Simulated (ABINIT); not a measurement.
Input of an ABINIT 10.8.3 (patched build) run:

File run.py:

```python
import json, os
import numpy as np
from ase.units import GPa
from ase.calculators.abinit import Abinit, AbinitProfile
from ase import Atoms

atoms = Atoms(['Ti', 'P'],
              cell=[[2.15384681, -1.92905114, 0.0], [2.15384681, 1.92905114, 0.0], [-1.97811499, 0.0, 4.25610981]],
              scaled_positions=[[0.0, 0.0, 0.0], [0.0, 0.0, 0.5]],
              pbc=True)

profile = AbinitProfile(command='abinit', pp_paths=[os.path.abspath('pseudos')])
params = dict(
    pps='pawxml', xc='PBE',
    chksymtnons=0,
    tolsym=1e-06,
    ecut=544.2277,
    pawecutdg=1088.4554,
    pawxcdev=0,
    kptopt=1,
    ngkpt=[10, 10, 6],
    nshiftk=1,
    shiftk=[0.0, 0.0, 0.0],
    ixc=11,
    nband=13,
    occopt=3,
    tsmear=0.05,
    nstep=100,
    tolvrs=1e-09,
    prtwf=0,
    prtden=0,
)

atoms.calc = Abinit(profile=profile, directory='run', **params)
energy = atoms.get_potential_energy()
forces = atoms.get_forces()
stress = atoms.get_stress()
print(f'energy {energy:.6f} eV')
print('forces (eV/A)')
print(np.round(forces, 5))
print('stress (GPa, Voigt, tension positive)', np.round(stress / GPa, 4))
json.dump(dict(energy=energy, forces=forces.tolist(), stress=stress.tolist(), cell=atoms.cell.tolist(), frac=atoms.get_scaled_positions(wrap=False).tolist()), open('results.json', 'w'))
```

Potentials or basis: JTH PAW PBE v2.0.

Launch:

```bash
$ python run.py
```

Q: What does it give for the pressure?

A: -2.4 GPa.

Q: Estimate the band gap on the k mesh.

A: None (metal or under the smearing width).

Stress tensor (GPa, compression positive):
```
  4.16   0.00 -15.00
  0.00 -14.32   0.00
-15.00   0.00   2.81
```

The PBE single point behind this (2 atoms in its input) took 62 s on one thread of AMD EPYC 7R43 (Zen 3). The host was shared with other jobs.
